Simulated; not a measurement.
## BaBr2 in the MoSi2-type structure

The computed numbers are results of PBE, scalar-relativistic (no spin polarisation) in a plane-wave PAW code at 420 eV, 12×12×12 k-mesh, Gaussian smearing of 0.05 eV; PAW files: the program's generated set soft_2.

```
CELL_PARAMETERS angstrom
-2.13777 2.13777 5.45588
2.13777 -2.13777 5.45588
2.13777 2.13777 -5.45588
ATOMIC_POSITIONS crystal
Ba 0.00000 0.00000 0.00000
Br 0.34672 0.34672 0.00000
Br 0.65328 0.65328 0.00000
```

This is a trial structure; measured cells of the compound in the Crystallography Open Database are in space group Pnma.

The geometry was relaxed with PBE to a residual pressure of 0.0 GPa and stays fixed; the gap of the first row includes a band path, the others are on their meshes. A negative pressure means that the level wants a smaller cell.

```
level    k-mesh  gap (eV)  P (GPa)  rough cost (core-min)
  PBE  12×12×12      2.45      0.0                      –
```

(1) Give the gap and the pressure for HSE06 (6×6×6).

(2) What do the gap and the pressure become under LDA (12×12×12)?

(3) What do the gap and the pressure become under PBEsol (12×12×12)?

(4) And under PBE with spin–orbit coupling (12×12×12): gap, pressure?

(5) Give the gap and the pressure for r²SCAN (12×12×12, 500 eV).

Answers:

(1) Gap 3.51 eV, pressure -0.5 GPa; cost about 2.9 core-minutes.

(2) Gap 2.26 eV, pressure -3.5 GPa; cost about 19 core-seconds.

(3) Gap 2.34 eV, pressure -2.1 GPa; cost about 20 core-seconds.

(4) Gap 2.41 eV, pressure 0.0 GPa; cost roughly 3 core-minutes.

(5) Gap 2.84 eV, pressure -0.5 GPa; cost roughly 50 core-seconds.

**Why the levels differ.**

The pressures rise from LDA over PBEsol to PBE. The gradient terms favour an uneven density and so weaken the binding; PBEsol's are smaller than PBE's, and LDA has none.

HSE06 widens the gap from 2.45 to 3.51 eV (meshes differ): its quarter of short-range exact exchange removes part of the self-interaction that holds occupied states too high in PBE.

Semilocal functionals underestimate band gaps, commonly by a third or more.

The hybrid's mesh is coarser. The hybrid's pressure is less tightly converged. Pressures are a third of the stress tensor's trace; costs are rough, on shared cores (Arm Neoverse V2).
